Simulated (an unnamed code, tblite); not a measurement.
## A script for MgBr₂ (GFN1-xTB)

These are simulated results from tblite 0.8.0, not measurements. The cell was built from a prototype and was relaxed with r2SCAN in plane waves (unnamed code). Not every such cell is a known phase. All runs are without spin polarisation.

The symmetry is I4_1/amd (No. 141, tetragonal); conventional cell a = 5.422 Å, c = 11.332 Å, 27.76 Å³ an atom. Mg is surrounded by 6 Br at 2.60–2.72 Å; Br is surrounded by 3 Mg at 2.60–2.72 Å.

tblite solves periodic systems at the zone centre alone, so the script builds a cluster of 2×2×1 conventional cells (48 atoms), which folds in a coarse mesh of k points.

The script, run.py:

```python
import json
from ase import Atoms
from ase.build import make_supercell
from ase.units import Bohr, GPa, Hartree
from tblite.interface import Calculator

atoms = Atoms(['Mg', 'Mg', 'Br', 'Br', 'Br', 'Br'],
              cell=[[-2.7109024, 2.7109024, 5.66611181], [2.7109024, -2.7109024, 5.66611181], [2.7109024, 2.7109024, -5.66611181]],
              scaled_positions=[[0.75, 0.25, 0.5], [0.0, 0.0, 0.0], [0.520194962, 0.020194962, 0.5], [0.770194962, 0.770194962, 0.0], [0.229805038, 0.229805038, 0.0], [0.979805038, 0.479805038, 0.5]],
              pbc=True)
cluster = make_supercell(atoms, [[0, 2, 2], [2, 0, 2], [1, 1, 0]])
calc = Calculator('GFN1-xTB', cluster.numbers, cluster.positions / Bohr, lattice=cluster.cell[:] / Bohr, periodic=cluster.pbc)
calc.set('temperature', 0.02 / Hartree)
calc.set('max-iter', 150)
res = calc.singlepoint()
levels = res.get('orbital-energies') * Hartree
nv = round(res.get('orbital-occupations').sum() / 2)
cells = len(cluster) // len(atoms)
out = {'energy_per_cell': res.get('energy') * Hartree / cells, 'homo': levels[nv - 1], 'lumo': levels[nv],
       'stress': (-res.get('virial') * Hartree / cluster.get_volume() / GPa).tolist(), 'charges': res.get('charges')[:len(atoms)].tolist(), 'electrons': 2 * nv / cells}
json.dump(out, open('results.json', 'w'))
for key, value in out.items():
    print(key, value)
```

Command: `python run.py`.

What it printed:

```
------------------------------------------------------------
  cycle        total energy    energy error   density error
------------------------------------------------------------
      1     -135.3624569137  -1.3519975E+02   7.2098535E-01
      2     -137.4052749191  -2.0428180E+00   3.1276417E-01
      3     -137.6669029309  -2.6162801E-01   2.7730588E-01
      4     -138.0902154400  -4.2331251E-01   4.5771535E-02
      5     -138.1283489792  -3.8133539E-02   4.3907529E-03
      6     -138.1287036662  -3.5468699E-04   2.5415061E-04
      7     -138.1287040210  -3.5487381E-07   1.8593960E-04
      8     -138.1287046739  -6.5288501E-07   3.0675024E-06
------------------------------------------------------------

energy_per_cell -469.83418799102446
homo -11.25925589553097
lumo -9.38222075391743
stress [[-0.011530419454962132, -1.108939482553809e-09, 1.0230445810769595e-06], [-1.1089394950320512e-09, -0.01152707406945515, 2.6397166561978704e-07], [1.023044581081153e-06, 2.639716655750204e-07, 0.9585303794991358]]
charges [0.3565355452748098, 0.3565424515852864, -0.17826640470934665, -0.17826962243411337, -0.17827273911669003, -0.17826881808123668]
electrons 32.0
```

The cycle table is in hartree for the whole cluster, and the lines after it are in eV (the energy for one cell). The printed stress is in GPa and positive in compression, and the pressure is its mean diagonal.

GFN1-xTB gives a gap of 1.88 eV. On the same cell, plane-wave PBE (unnamed code, 6×6×6 k points and the special points) gives a gap of 3.62 eV and r2SCAN a gap of 4.46 eV; on shared hosts these took about 8.4 and 21 core-seconds on the 6-atom cell. Semilocal gaps usually lie below measured ones. xTB was fitted to molecules, so gaps, charges and pressures of solids can be far off, and the gap also depends on the size of the cluster.

The same script was run on cells scaled at fixed shape and fractional coordinates:

| volume (Å³/atom) | energy (meV/atom) | pressure (GPa, positive in compression) | gap (eV) |
| --- | --- | --- | --- |
| 24.43 | 67.7 | 7.05 | 2.25 |
| 26.09 | 16.5 | 3.04 | 2.05 |
| 27.76 | 0.0 | 0.31 | 1.88 |
| 29.43 | 7.2 | -1.57 | 1.73 |
| 31.09 | 30.8 | -2.89 | 1.59 |

A Birch-Murnaghan fit puts the minimum at 27.99 Å³/atom, 0.8 % above the given cell, with a bulk modulus of 36.1 GPa at fixed shape.

xTB was fitted mostly to molecules, and a small cluster samples few k points, so gaps, pressures and kinks along a curve can be far from a solid's.

The runs are scalar-relativistic, without spin-orbit coupling.
